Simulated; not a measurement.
**ZnCd3S4: stable or not**

The cell was found from a structure generator's guess, not taken from experiment.

These are results of an electronic-structure code, DFT PBE, scalar-relativistic, plane waves, PAW, not measurements. Cutoff 420 eV, Γ-centred 12×12×2 mesh (8-atom cell), Gaussian smearing of 0.02 eV, no spin polarisation.

```yaml
crystal:
  lattice:
    - [4.09874, 0.00000, 0.00000]
    - [-2.04937, 3.54961, 0.00000]
    - [0.00000, 0.00000, 13.48905]
  atoms:
    - { symbol: Zn, position: [0.33333, 0.66667, 0.25009] }
    - { symbol: Cd, position: [0.00000, 0.00000, 0.00949] }
    - { symbol: Cd, position: [0.00000, 0.00000, 0.49267] }
    - { symbol: Cd, position: [0.66667, 0.33333, 0.75106] }
    - { symbol: S, position: [0.00000, 0.00000, 0.19959] }
    - { symbol: S, position: [0.00000, 0.00000, 0.68204] }
    - { symbol: S, position: [0.33333, 0.66667, 0.42461] }
    - { symbol: S, position: [0.66667, 0.33333, 0.94046] }
```

Formation energies are uncorrected and refer to the elements' standard structures at the same level.

Q: These tests were run: energy against the elements; random kick, then relaxation without symmetry; phonons on a 2×2×1 q mesh; elastic tensor. What do they show?

A:

```csv
test,result
energy against the elements,−0.676 eV/atom
"random kick, then relaxation without symmetry",returns
phonons on a 2×2×1 q mesh,no imaginary mode on the mesh
elastic tensor,least eigenvalue 16 GPa
```

It fails none of these tests. Other phases of the system weren't compared here, so this isn't yet thermodynamic stability.

The reference form of S is held partly by dispersion forces, which this level lacks. The kick test ran on a coarse mesh. The run for the phonons used a 12×12×2 k mesh. The run for the elastic tensor used a 12×12×2 k mesh.

Wall time of the runs, where recorded: PBE single point (8 atoms), 3 s; PBE cell relaxation (8 atoms), 22 s; PBE elastic-constant run (8 atoms), 17 min; PBE phonon run, 27 min. They ran on 4 threads of Arm Neoverse V2. Launch command: `dft run input.yaml --threads 4 --pin off --max-ram 8192MiB --backend cpu --events-out ev --progress --plain --runs-dir out`. The times give a sense of scale, and aren't a controlled comparison. The hosts were shared with other jobs. The program was a development build.
